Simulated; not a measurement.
The calculation used DFT PBE, scalar-relativistic, plane waves, PAW. Settings: cutoff 420 eV, Γ-centred meshes spaced at most about 0.3 Å⁻¹, and about 0.25 Å⁻¹ or finer for metals (2π included), Gaussian smearing. No spin polarisation.

The zero of energy is the elements' standard structures at the same level; no fitted shifts are applied.

Temperature and zero-point effects are left out. Only the structures computed here compete, so a lower one can exist. An odd number of electrons in the primitive cell allows no gap without spin; a larger cell or a magnetic state could open one. The reference form of Se is held partly by dispersion forces, which this level lacks.

A search for In3Se2 gave 7 distinct relaxed structures. Coordination counts Se atoms around In (those within 1.25 times the shortest such distance or 1.15 times the sum of covalent radii, 1.27 where that leaves under three; the shortest distance is added where it exceeds 1.18 times the sum of covalent radii; a slash parts the counts of unlike sites). Cells relaxed within their symmetry can be saddle points.

**Question.** Which structure of In3Se2 came out lowest?

**Answer.** The one with the anti-tetradymite type, space group R-3m (No. 166), reached from: a cell proposed by chemical analogy. It has a = 4.168 Å, c = 27.925 Å, 28.0 Å³/atom, no gap on the mesh. In on a site of symmetry 3m has 3 Se at 2.86 Å and 3 In at 3.25 Å; In on a site of symmetry -3m has 6 Se at 3.14 Å; Se is surrounded by 3 In at 2.86 Å and 3 In at 3.14 Å. Its energy over the elements is −0.39 eV/atom. Whether it is stable depends on the other phases of the system, which aren't compared here. An observed structure of this formula, if there is one, may be missing.

```xyz
5
Lattice="2.0839 1.2031 9.3083 -2.0839 1.2031 9.3083 0.0000 -2.4063 9.3083" Properties=species:S:1:pos:R:3 pbc="T T T"
In    0.0000    0.0000   22.1771
In    0.0000    0.0000    5.7479
In    0.0000    0.0000    0.0000
Se    0.0000    0.0000   11.3288
Se    0.0000    0.0000   16.5961
```

**Question.** How much higher is the I4/mmm structure with 29.4 Å³/atom and coordination In 4/4 from 3.2 Å (reached from: random cell)?

**Answer.** 119 meV/atom. It has no gap on its mesh.

**Question.** How much higher is the P-6m2 structure with 30.9 Å³/atom and coordination In 3/6 from 3.3 Å (reached from: a cell proposed by chemical analogy)?

**Answer.** 86 meV/atom. It has no gap on its mesh.

Some types were kept out of the candidates beforehand, so the set may lack a known form.
